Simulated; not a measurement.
Elastic constants of Ga2SbP: input and output

Computed with an electronic-structure code, DFT PBEsol, scalar-relativistic, plane waves, PAW.

Launched with:
```bash
dft run input.yaml --threads 2 --pin off --max-ram 7168MiB --backend cpu --events-out ev --progress --plain --runs-dir out
```

Input (bare energies are in eV):
```yaml
crystal:
  lattice:
    - [4.0664577249, 0.0, 0.0]
    - [-2.0332288624, 3.5216556932, 0.0]
    - [0.0, 0.0, 6.7438456616]
  atoms:
    - { symbol: Ga, position: [0.0, 0.0, 0.5247696257] }
    - { symbol: Ga, position: [0.6666666667, 0.3333333333, -0.0221939746] }
    - { symbol: Sb, position: [0.6666666667, 0.3333333333, 0.3706711008] }
    - { symbol: P, position: [0.0, 0.0, 0.8747532479] }
basis:
  ecutwfc: 420
kpoints:
  mp_grid: { grid: [12, 12, 6] }
hamiltonian:
  xc: pbesol
scf:
  occupations: { method: fermi_dirac, width: 0.15 }
output:
  forces: true
  stress: true
  eigenvalues: true
elastic:
  mode: relaxed_ion
  amplitude: 0.005
  stencil: two_point
```

From the output:
```
--- Elastic constants: 3 strain directions × 2 members + reference (group order 6) ---
  dense FFT box of the reference and of every strained cell: 30×30×48
  strains applied: 11, 33, 23; error gains: componentwise 1.00 (the most a stress slope's error grows in a printed constant), spectral 1.41 (1 for all six strains in a standard setting)
  reference relaxed by the batch: 3 steps; max|allowed force component| 5.31e-4 eV/Å at the deck's positions, 3.87e-5 at the last accepted step, 3.87e-5 by the solve of record
  largest displacement 4.8e-5 Å; the constants are those of the deck's cell at these positions:
  atoms:
    - { symbol: Ga, position: [-2.775557561562891e-17, 4.1016146494524684e-35, 0.5247762557346005] }
    - { symbol: Ga, position: [0.6666666666666665, 0.3333333333333333, -0.022201161891381504] }
    - { symbol: Sb, position: [0.6666666666666665, 0.3333333333333333, 0.3706710371966235] }
    - { symbol: P, position: [-2.775557561562891e-17, -8.658964262446408e-35, 0.8747538687601573] }
  C = ∂σ_k/∂η_j (tension-positive GPa; Voigt order 11 22 33 23 13 12):
       109.087     42.209     29.891     -0.227     -0.000     -0.000
        42.209    109.087     29.891      0.227      0.000      0.000
        29.894     29.894    140.460     -0.000      0.000      0.000
        -0.226      0.226     -0.000     29.568      0.000      0.000
        -0.000      0.000      0.000      0.000     29.568     -0.226
         0.000     -0.000      0.000      0.000     -0.227     33.439
  reference stress σ⁰ (GPa):      0.000      0.000      0.001     -0.000     -0.000      0.000
  C* (energy form; C + prestress term) asymmetry max|C*_kj − C*_jk| = 3.990e-3 GPa — a small one proves nothing (zero by symmetry where the batch's group is 432, −43m or m−3m); a large one is finite-difference/SCF noise where every solve ...
  moduli (Voigt/Reuss/Hill, GPa): K = 62.51/62.26/62.38   G = 35.62/34.08/34.85   E = 88.14   ν = 0.265
  mechanically stable: yes (min eigenvalue of sym C = 29.56 GPa)
  strain η (Voigt 11):  stress-route row diagonal C_11 = 109.09 GPa, energy-path curvature d²(F+E_count+ΔE)/dδ²/Ω₀ = 109.12 GPa
         δ    σ_11 (GPa) F (eV) n_scf n_hpsi n_pw
    -5.000e-3      -0.5514      -14635.2278468       5   99010   1906   relax 6 steps, max|allowed force component| 2.63e-5 eV/Å
     5.000e-3       0.5395      -14635.2278560       7  119731   1918   relax 5 steps, max|allowed force component| 3.92e-6 eV/Å
  strain η (Voigt 33):  stress-route row diagonal C_33 = 140.46 GPa, energy-path curvature d²(F+E_count+ΔE)/dδ²/Ω₀ = 140.49 GPa
         δ    σ_33 (GPa) F (eV) n_scf n_hpsi n_pw
    -5.000e-3      -0.7115      -14635.2276106       5   41046   1906   relax 4 steps, max|allowed force component| 2.46e-5 eV/Å
     5.000e-3       0.6931      -14635.2276188       8   49127   1914   relax 4 steps, max|allowed force component| 2.94e-6 eV/Å
  strain η (Voigt 23):  stress-route row diagonal C_44 = 29.57 GPa, energy-path curvature d²(F+E_count+ΔE)/dδ²/Ω₀ = 29.58 GPa
         δ    σ_23 (GPa) F (eV) n_scf n_hpsi n_pw
    -5.000e-3      -0.1478      -14635.2284520       7  119841   1906   relax 5 steps, max|allowed force component| 2.43e-5 eV/Å
     5.000e-3       0.1479      -14635.2284519       5   99449   1906   relax 4 steps, max|allowed force component| 2.69e-5 eV/Å
```

Time: 21 min on 2 threads of Arm Neoverse V1, on a shared host, peak memory 0.86 GiB.

The cell was built by swapping an element in a database structure (itself possibly hypothetical) and relaxing; it need not be the stable form of this composition. In a metal, frequencies and elastic constants depend on the k mesh and the smearing, soft modes and shear constants most. Spin–orbit coupling is left out, which matters for heavy elements. A semilocal functional can close a gap that the real compound has.